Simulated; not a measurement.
The calculation used DFT PBE, scalar-relativistic, plane waves, PAW. All cells share a 420 eV cutoff and Γ-centred k meshes spaced at most about 0.3 Å⁻¹ (2π included). No spin polarisation in the final relaxations.

All energies are static (0 K, no zero-point motion). All come from trial cells, and lower structures may exist.

Problem. Order these relaxed structures of Zr₂TiO₆ by energy, lowest first, with the energy over the lowest of them.
A.

Space group C2 (No. 5). a = 14.923 Å, b = 3.240 Å, c = 4.914 Å, α = 90.00°, β = 92.71°, γ = 90.00°
```json
{"atom": "Zr", "site": "4c", "symmetry": "1", "x": "0.3460", "y": "0.0070", "z": "0.4932"}
{"atom": "Ti", "site": "2a", "symmetry": "2", "x": "0.0000", "y": "0.9122", "z": "0.0000"}
{"atom": "O", "site": "4c", "symmetry": "1", "x": "0.4398", "y": "0.0179", "z": "0.1869"}
{"atom": "O", "site": "4c", "symmetry": "1", "x": "0.2783", "y": "0.5095", "z": "0.3103"}
{"atom": "O", "site": "4c", "symmetry": "1", "x": "0.0932", "y": "0.0095", "z": "0.2855"}
```

B.

Space group C2/m (No. 12). a = 14.940 Å, b = 3.191 Å, c = 4.897 Å, α = 90.00°, β = 92.13°, γ = 90.00°
```tsv
atom	site	symmetry	x	y	z
Zr	4i	m	0.3465	0.0000	0.9838
Ti	2c	2/m	0.0000	0.0000	0.5000
O	4i	m	0.4413	0.0000	0.6793
O	4i	m	0.2778	0.5000	0.8052
O	4i	m	0.0928	0.0000	0.7903
```

Solution. A (0 meV/atom), B (14 meV/atom). Forms: A C2; B C2/m. Counting O atoms around Ti and Zr (those within 1.25 times the shortest such distance or 1.15 times the sum of covalent radii, 1.27 where that leaves under three; a plus sign parts nearer from farther groups): A has Zr 6, Ti 4+2; B has Zr 6, Ti 6.

Cells relaxed within their symmetry can be saddle points. The C2 cell of Zr2TiO6 came from shaking the C2/m one. Some candidate types were left out of the draw beforehand, so a known form may be missing.

Timing: of two of the runs behind this (PBE cell relaxation; inputs of 9 atoms), the shorter took 31 s of wall time and the longer 41 s, on 4 threads of Arm Neoverse V2. Launch command: `dft run input.yaml --threads 4 --pin off --max-ram 8192MiB --backend cpu --events-out ev --progress --plain --runs-dir out`. The hosts were shared, so the times are rough. The program was a development build.
